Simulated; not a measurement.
**Two states of CrPdS2**

```yaml
crystal:
  lattice:
    - [1.72823, 3.02946, -0.01777]
    - [-1.74567, 3.03953, -0.01302]
    - [-1.74961, 0.98001, 7.13359]
  atoms:
    - { symbol: Pd, position: [0.86740, 0.24671, 0.50532] }
    - { symbol: Cr, position: [0.32595, 0.35325, 0.97159] }
    - { symbol: S, position: [0.97339, 0.10075, 0.83345] }
    - { symbol: S, position: [0.70322, 0.56320, 0.16108] }
```

Single point with r2SCAN. Cutoff 500 eV, PAW datasets, 6×6×3 (shifted by 0, 0, 0.5 steps) k mesh, fermi-dirac filling (width 0.1 eV).

State A: no moments (no spin polarisation). State B: Cr2 up (collinear spin).

Question: Compare the two self-consistent states.

Answer: State B is lower by 385.2 meV an atom at zero smearing; in free energy at this smearing B lies -370.8 meV an atom from A.

```tsv
state	free energy (meV/atom)	largest moment in a small sphere (μB)	net moment (μB/cell)	gap on mesh (eV)	pressure (GPa)	largest force (eV/Å)
A	370.8	0.00	0.00	metal	-6.3	2.16
B	0.0	2.46	2.33	metal	0.4	3.32
```

Origin: a cell with some sites substituted, so it need not be a known compound. Caveats: semilocal functionals often miss the gap of such magnets; the k mesh is coarse if the cell is a metal; atoms or cell far from equilibrium.

Time and hardware: of two timed runs behind this (inputs of 4 atoms), the shorter needed 84 s of wall time and the longer 2.3 min, on one thread (processor not recorded). Launch command: `dft run input.yaml --threads 1 --pin off --max-ram 2560MiB --backend cpu --events-out ev --progress --plain --runs-dir out`. The program was a development build.
